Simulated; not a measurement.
All numbers below come from DFT PBE, scalar-relativistic, plane waves, PAW. All cells share a 420 eV cutoff and Γ-centred k meshes spaced at most about 0.3 Å⁻¹ (about 0.25 or finer for metals, 2π included). No spin polarisation.

All energies are static (0 K, no zero-point motion).

Two relaxed structures of ZnS₄:

A.

```yaml
crystal:
  lattice:
    - [4.24550, 0.00000, 0.00000]
    - [0.00000, 6.44547, 0.00000]
    - [-1.77780, 0.00000, 4.44142]
  atoms:
    - { symbol: Zn, position: [0.50000, 0.50000, 0.00000] }
    - { symbol: S, position: [0.31722, 0.26067, 0.29639] }
    - { symbol: S, position: [0.31722, 0.73933, 0.29639] }
    - { symbol: S, position: [0.68278, 0.26067, 0.70361] }
    - { symbol: S, position: [0.68278, 0.73933, 0.70361] }
```

B.

```yaml
crystal:
  lattice:
    - [2.71657, -4.27357, 0.00000]
    - [2.71657, 4.27357, 0.00000]
    - [-0.41450, 0.00000, 5.18404]
  atoms:
    - { symbol: Zn, position: [0.00000, 0.00000, 0.00000] }
    - { symbol: S, position: [0.60109, 0.60109, 0.84422] }
    - { symbol: S, position: [0.39891, 0.39891, 0.15578] }
    - { symbol: S, position: [0.11747, 0.88253, 0.50000] }
    - { symbol: S, position: [0.88253, 0.11747, 0.50000] }
```

Task: Which is lower in energy, and by how much?

Result: A is lower, by 59 meV/atom. A has space group P2/m (No. 10), 24.3 Å³/atom and no gap on its mesh; B has space group C2/m (No. 12), 24.1 Å³/atom and no gap. Counting S atoms around Zn (those within 1.25 times the shortest such distance or 1.15 times the sum of covalent radii, 1.27 where that leaves under three; a plus sign parts nearer from farther groups), A has Zn 4 and B has Zn 2+4. A and B both hold S–S pairs. Even the lower one lies +0.03 eV/atom against the reference forms of the elements (uncorrected), so neither is stable at this level. In A, around Zn lie 4 S at 2.41 Å; S is surrounded by 1 S at 1.99 Å and 1 Zn at 2.41 Å. In B, Zn has 2 S at 2.25 Å and 4 S at 2.79 Å; around S on a site of symmetry m lie 1 S at 2.03 Å and 1 Zn at 2.25 Å; around S on a site of symmetry 2 lies 1 S at 2.01 Å. Both come from invented guesses. The lowest form computed isn't among them: it has space group C2 (No. 5), 22.1 Å³/atom and lies 122 meV/atom below the best shown.

Weakly bound directions are ill-defined at this level, which has no dispersion term (P2/m, C2/m), and this can change margins and order among such cells. Cells relaxed within their symmetry can be saddle points. Some structure types and database cells were kept out of the candidates from the start, so a known form may be missing.
